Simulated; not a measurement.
# Mg started on a C site next to Mg started on a C site in diamond, 64 atoms, charge 0

Method: DFT, PBEsol, PAW, plane waves.

Command:

```sh
dft run in.yaml --threads 7 --pin off --max-ram 13300MiB --runs-dir r --events-out ev --progress --plain
```

The input less its lattice and atoms (starting moments on atoms near the defect: 2 μB in all):

```yaml
crystal:
  symmetry: { detect: false }
kpoints:
  mp_grid: { grid: [1, 1, 1], shift: [0.25, 0.25, 0.25] }
hamiltonian:
  xc: pbesol
magnetization:
  spin_polarized: true
scf:
  occupations: { method: fermi_dirac, width: 0.01 }
relax:
  f_tol: 0.03
  max_steps: 80
  escape_saddle: false
  adjacent_minimum: "off"
output:
  forces: true
  eigenvalues: true
  populations: true
```

Start:

```xyz
64
Lattice="7.1076 0.0000 0.0000 0.0000 7.1076 0.0000 0.0000 0.0000 7.1076" Properties=species:S:1:pos:R:3 pbc="T T T"
C     0.0116    0.0014    7.0930
C     7.0863    0.0089    3.5676
C     0.0087    3.5539    7.1022
C     7.0949    3.5567    3.5383
C     3.5591    7.1056    7.0808
C     3.5495    0.0103    3.5601
C     3.5280    3.5537    7.1069
C     0.8638    0.8882    0.8813
C     0.8891    0.9275    4.4380
C     0.8860    4.4617    0.9100
C     0.9251    4.4703    4.4821
C     4.4599    0.8892    0.8958
C     4.4881    0.8600    4.4488
C     4.4668    4.4293    0.8832
C     1.7978    1.7524    7.1023
C     1.7899    1.7677    3.5288
C     1.7540    5.3057    0.0021
C     1.7548    5.3093    3.5460
C     5.2909    1.7610    0.0406
C     5.2710    1.7927    3.5100
C     5.3431    5.3004    7.1004
C     5.2995    5.3385    3.5607
C     2.6623    2.6482    0.8900
C     2.6817    2.6716    4.4479
C     2.6274    6.1756    0.8640
C     2.6693    6.1973    4.4170
C     6.2389    2.6616    0.9118
C     6.2256    2.6893    4.4193
C     6.1942    6.1713    0.8705
C     6.2288    6.1823    4.4197
C     1.7894    0.0226    1.7491
C     1.8051    7.0893    5.3089
C     1.7996    3.5650    1.7371
C     1.7791    3.5553    5.3293
C     5.3375    7.0954    1.7802
C     5.3307    7.1074    5.3363
C     5.3106    3.5567    1.7627
C     5.3474    3.5737    5.3331
C     2.6260    0.8698    2.6438
C     2.6499    0.8801    6.2167
C     2.6643    4.4365    2.6671
C     2.6547    4.4489    6.2010
C     6.2273    0.8571    2.6532
C     6.2289    0.8678    6.2565
C     6.2459    4.4534    2.6190
C     6.2279    4.4350    6.2482
C     7.0958    1.7865    1.7947
C     0.0140    1.7428    5.3397
C     0.0121    5.3137    1.7606
C     0.0010    5.3221    5.3091
C     3.5575    1.7567    1.7768
C     3.5368    1.7641    5.3395
C     3.5672    5.3358    1.7708
C     3.5467    5.3039    5.3608
C     0.8663    2.7072    2.6689
C     0.8630    2.6742    6.2091
C     0.8898    6.2149    2.6460
C     0.8646    6.2498    6.2064
C     4.4814    2.6446    2.6419
C     4.4368    2.6868    6.2399
C     4.4394    6.2246    2.6612
C     4.4261    6.2083    6.2327
Mg    3.5504    3.5438    3.5532
Mg    4.4691    4.4239    4.4423
```

Steps:

| step | energy less the first (eV) | largest force component (eV/Å) |
| --- | --- | --- |
| start | 0.000 | 13.388 |
| 1 | -12.223 | 6.709 |
| 2 | -16.935 | 4.079 |
| 3 | -18.098 | 3.104 |
| 4 | -19.042 | 2.097 |
| 5 | -20.016 | 1.299 |
| 6 | -20.799 | 0.607 |
| 7 | -20.937 | 0.734 |
| 8 | -20.969 | 0.098 |
| 9 | -20.970 | 0.058 |
| 10 | -20.970 | 0.005 |

A structure on the way, about -16.94 eV from the start:

```
C Mg
1.0
     7.10761    0.00000    0.00000
     0.00000    7.10761    0.00000
     0.00000    0.00000    7.10761
C Mg
62 2
Direct
  0.99916 0.99880 0.99886
  0.00210 0.00125 0.50013
  0.00184 0.50008 0.00141
  0.00051 0.50031 0.50030
  0.50070 0.00142 0.00141
  0.50083 0.00004 0.50044
  0.50060 0.50032 0.00020
  0.12639 0.12589 0.12585
  0.12340 0.12283 0.62474
  0.12342 0.62460 0.12304
  0.12323 0.62489 0.62494
  0.62505 0.12319 0.12318
  0.62533 0.12294 0.62473
  0.62510 0.62488 0.12295
  0.25103 0.25056 0.00350
  0.24909 0.24903 0.50502
  0.24479 0.75087 0.00263
  0.24388 0.75784 0.49840
  0.75139 0.24488 0.00222
  0.75869 0.24312 0.49878
  0.74797 0.74750 0.99672
  0.77160 0.77065 0.46884
  0.37762 0.37715 0.12699
  0.35231 0.35221 0.65810
  0.37433 0.88065 0.12169
  0.36858 0.87976 0.62674
  0.88077 0.37371 0.12150
  0.88076 0.36794 0.62693
  0.87437 0.87397 0.12119
  0.87574 0.87515 0.61993
  0.25089 0.00342 0.25035
  0.24524 0.00236 0.75118
  0.24931 0.50509 0.24916
  0.24394 0.49848 0.75771
  0.75129 0.00241 0.24470
  0.74816 0.99647 0.74752
  0.75841 0.49842 0.24381
  0.77181 0.46920 0.77081
  0.37765 0.12688 0.37733
  0.37450 0.12170 0.88051
  0.35269 0.65808 0.35285
  0.36832 0.62653 0.88037
  0.88134 0.12121 0.37391
  0.87406 0.12124 0.87392
  0.88063 0.62650 0.36818
  0.87579 0.62005 0.87496
  0.00394 0.25027 0.25051
  0.00277 0.24440 0.75121
  0.00276 0.75110 0.24461
  0.99740 0.74771 0.74787
  0.50530 0.24939 0.24958
  0.49930 0.24378 0.75723
  0.49887 0.75774 0.24363
  0.46882 0.77016 0.77109
  0.12722 0.37693 0.37695
  0.12212 0.37356 0.88058
  0.12221 0.88055 0.37370
  0.12173 0.87394 0.87409
  0.65959 0.35231 0.35300
  0.62727 0.36846 0.87968
  0.62719 0.87976 0.36825
  0.62049 0.87450 0.87467
  0.48074 0.47868 0.47837
  0.62101 0.62225 0.62215
```

End:

```
C Mg
1.0
     7.10761    0.00000    0.00000
     0.00000    7.10761    0.00000
     0.00000    0.00000    7.10761
C Mg
62 2
Direct
  0.00165 0.00113 0.00122
  0.00128 0.00075 0.50216
  0.00128 0.50207 0.00085
  0.00129 0.50278 0.50286
  0.50259 0.00075 0.00084
  0.50329 0.00077 0.50286
  0.50330 0.50278 0.00086
  0.12777 0.12725 0.12734
  0.12221 0.12169 0.62987
  0.12220 0.62978 0.12177
  0.12691 0.62694 0.62702
  0.63030 0.12168 0.12178
  0.62746 0.12638 0.62702
  0.62746 0.62694 0.12648
  0.25173 0.25121 0.00219
  0.24263 0.24210 0.51413
  0.24945 0.75382 0.00218
  0.24725 0.75886 0.50028
  0.75435 0.24892 0.00218
  0.75937 0.24673 0.50029
  0.75073 0.75021 0.99985
  0.76578 0.76527 0.48620
  0.37813 0.37763 0.12050
  0.36542 0.36490 0.65663
  0.37795 0.88028 0.12329
  0.37445 0.87915 0.62855
  0.88081 0.37743 0.12329
  0.87967 0.37394 0.62856
  0.87665 0.87612 0.12512
  0.87619 0.87566 0.62468
  0.25173 0.00210 0.25129
  0.24945 0.00209 0.75391
  0.24262 0.51404 0.24219
  0.24725 0.50021 0.75895
  0.75434 0.00209 0.24902
  0.75073 0.99976 0.75030
  0.75938 0.50021 0.24682
  0.76580 0.48611 0.76537
  0.37814 0.12041 0.37771
  0.37796 0.12320 0.88038
  0.36543 0.65654 0.36499
  0.37446 0.62847 0.87924
  0.88081 0.12320 0.37753
  0.87665 0.12503 0.87621
  0.87967 0.62847 0.37403
  0.87619 0.62459 0.87576
  0.00262 0.25121 0.25129
  0.00262 0.24892 0.75391
  0.00262 0.75382 0.24902
  0.00028 0.75021 0.75030
  0.51456 0.24210 0.24219
  0.50072 0.24673 0.75895
  0.50072 0.75886 0.24681
  0.48663 0.76527 0.76535
  0.12093 0.37763 0.37770
  0.12372 0.37743 0.88038
  0.12372 0.88028 0.37752
  0.12556 0.87613 0.87622
  0.65706 0.36491 0.36499
  0.62899 0.37394 0.87924
  0.62899 0.87915 0.37402
  0.62511 0.87566 0.87575
  0.40971 0.40918 0.40928
  0.57868 0.57812 0.57824
```

Self-consistency was reached.

Time: 47 s of wall time on 7 threads of a Neoverse-V2 processor, on a host shared with other runs; peak host memory 1.2 GiB.

Task: How much energy did the relaxation gain, and which atom moved most?

Result: 20.97 eV in 10 steps, from a start with small random displacements; atom 63 (Mg) moved 1.11 Å, the median atom 0.05 Å (drift of the whole cell removed).

The moment started at 2 μB and ended at 2.0 μB; no other spin state is shown. The one k point has no symmetry partners, which can distort the end along one axis.
